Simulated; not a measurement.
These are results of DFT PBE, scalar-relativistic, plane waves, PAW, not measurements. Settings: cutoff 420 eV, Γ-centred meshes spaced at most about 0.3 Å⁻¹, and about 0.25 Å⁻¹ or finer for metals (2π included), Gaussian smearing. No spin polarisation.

Each guess is relaxed in cell and atoms at zero pressure, on a coarse mesh first where it starts far from rest and then on a converged one. The steps can't lower the symmetry of the start, but it can rise. Energies are static (0 K, no zero-point motion).

Two unrelaxed guesses for Al2BN3:

Guess 1.

```xyz
6
Lattice="2.3482 -4.0672 0.0000 2.3482 4.0672 0.0000 -1.5655 0.0000 3.6549" Properties=species:S:1:pos:R:3 pbc="T T T"
Al    1.5655   -2.7115    0.0036
Al    1.5655    2.7115    0.0036
B     1.5654    0.0000    0.0036
N     2.3482    1.3557    0.0062
N     0.0000    0.0000    0.0062
N     2.3482   -1.3557    0.0062
```

Guess 2.

```xyz
6
Lattice="3.1482 0.0000 0.0000 0.0000 3.1482 0.0000 0.0000 0.0000 6.9486" Properties=species:S:1:pos:R:3 pbc="T T T"
Al    0.0000    1.5741    5.1176
Al    1.5741    0.0000    1.8310
B     0.0000    0.0000    0.0000
N     1.5741    1.5741    0.0000
N     0.0000    1.5741    2.6648
N     1.5741    0.0000    4.2838
```

Problem. Which guess leads to the lower structure, and by how much?

Solution. Guess 1 ends lower, by 1.05 eV/atom. Guess 1: Cm at 11.6 Å³/atom → Cm at 9.7 Å³/atom; Guess 2: P-4m2 at 11.5 Å³/atom → P-4m2 at 11.7 Å³/atom. Counting N atoms around Al and B (those within 1.25 times the shortest such distance or 1.15 times the sum of covalent radii; a plus sign parts nearer from farther groups; the shortest distance is added where it is long for a bond), the end of guess 1 has Al 4, B 3 and the end of guess 2 has Al 4+1, B 4 from 1.9 Å. End of guess 1. Conventional cell: a = 5.071 Å, b = 8.665 Å, c = 3.113 Å, β = 121.6°. Al has 4 N at 1.85–1.97 Å; B has 1 N at 1.42 Å and 2 N at 1.53 Å; N on a site of symmetry 1 has 1 B at 1.53 Å and 3 Al at 1.90–1.97 Å; 1 more site not described. End of guess 2. Conventional cell: a = 2.631 Å, c = 10.173 Å. Al has 4 N at 1.86 Å and 1 N at 2.21 Å; B is surrounded by 4 N at 1.86 Å; N on a site of symmetry -4m2 has 4 B at 1.86 Å; 1 more site not described.

Ends held by symmetry can be saddle points. Weakly bound directions are ill-defined at this level, which has no dispersion term (P-4m2), and this can change margins and order among such cells.
